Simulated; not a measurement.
The numbers come from plane-wave PAW DFT: PBE, no spin polarisation, 420 eV, 5×5×3 Γ-centred k points, gaussian occupations (width 0.0529 eV). Nothing was relaxed.

Computed maps in the lattice plane spanned by a (left to right, 3.88 Å, 12 points from zero) and b (bottom to top, 3.89 Å, 12 points from zero), 90° apart, at height 0.009 along c. The fields are smooth PAW ones with compensation charges, not the true ones near nuclei.

Valence density. Digits on a logarithmic scale: 0 up to 0.03 e/Å³, each further digit a factor of 1.6, 9 from 1.3 e/Å³ up:
```
345555554454
444445544444
444445544444
444445554444
444444444444
444443144444
444444344444
444445554444
444445544444
444445544444
445555554444
145555554543
```

ELF. Ten even steps from '0' (0.00) to '9' (0.49):
```
006999888850
347888988874
877788988778
777775567777
677740016776
667730004776
667740005766
777775457766
777789987777
457889987775
016999888850
005999888840
```

Task: The cell is ZrBeAs. Which atoms lie within 0.2 Å of this plane, and where (fractions of a and b)?

Result: Be at (1.00, 0.99), Be at (0.49, 0.50). The whole cell:
```xyz
6
Lattice="3.8820 -0.0117 -0.0168 -0.0117 3.8947 -0.0247 -0.0279 -0.0410 6.4769" Properties=species:S:1:pos:R:3 pbc="T T T"
As    3.8369    1.9003    4.9930
As    1.8612   -0.0036    1.3721
Zr    3.7826    1.9469    2.2904
Zr    1.9240   -0.0209    4.1407
Be    3.8583    3.8611    0.0139
Be    1.9012    1.9237   -0.0023
```

Origin: a known structure type with other elements, at an estimated volume, so it need not be a known compound. Caveats: many states at the Fermi level without spin polarisation, so a magnetic state may lie lower; the k mesh is coarse if the cell is a metal.

Time and hardware: the run behind this (6 atoms in its input) took 84 s (wall time) on one thread (processor not recorded). The program was a development build.
